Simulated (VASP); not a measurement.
AlP:

```
Al P
1.0
     3.55923    0.00000    0.00000
     0.00000    3.55923    0.00000
     0.00000    0.00000    3.55923
Al P
1 1
Direct
  0.50000 0.50000 0.50000
  0.00000 0.00000 0.00000
```

The cell was built by a generator and needn't be a form met in nature.

- Program: VASP 6.6.1
- Task: relaxation of cell and atoms
- Functional: vdW-DF-cx
- Potentials or basis: VASP PAW PBE potentials, release 64 (Al, P)
- Cutoff: 600 eV
- k mesh: 8 × 8 × 8
- Occupations: fermi-dirac, width 0.05 eV
- Spin: no spin polarisation

At the start: pressure -15.4 GPa; volume 22.54 Å³/atom.

Task: Where does the relaxation end?

Result: Over 6 steps the energy falls by 532.9 meV/atom and the volume is 15.01 Å³/atom (-33.4 %); space group Pm-3m (No. 221, to 0.05 Å).

Step by step:
```tsv
step	energy change (eV)	largest force (eV/Å)	pressure (GPa)	volume (Å³)
1	0.0000	0.0000	-15.36	45.09
2	-1.0163	0.0000	-6.27	32.40
3	-1.0656	0.0000	-0.51	30.19
4	-1.0658	0.0000	0.32	29.93
5	-1.0658	0.0000	-0.12	30.06
6	-1.0659	0.0000	0.00	30.02
```

Final structure:
```
Al P
1.0
     3.10808    0.00000    0.00000
     0.00000    3.10808    0.00000
     0.00000    0.00000    3.10808
Al P
1 1
Direct
  0.50000 0.50000 0.50000
  0.00000 0.00000 0.00000
```

Caveat: the volume moved by over 15 % at a fixed basis, so the end points are rough; the PAW data sets were made with another functional, which shifts forces and pressure a little.

Run time: the vdW-DF-cx cell relaxation behind this (2 atoms in its input) took 96 s (wall time) on one MPI rank of Intel Xeon 6975P-C (Granite Rapids). Command: `mpirun -np 1 vasp_std > vasp.out`. The host was shared, so the time is rough.
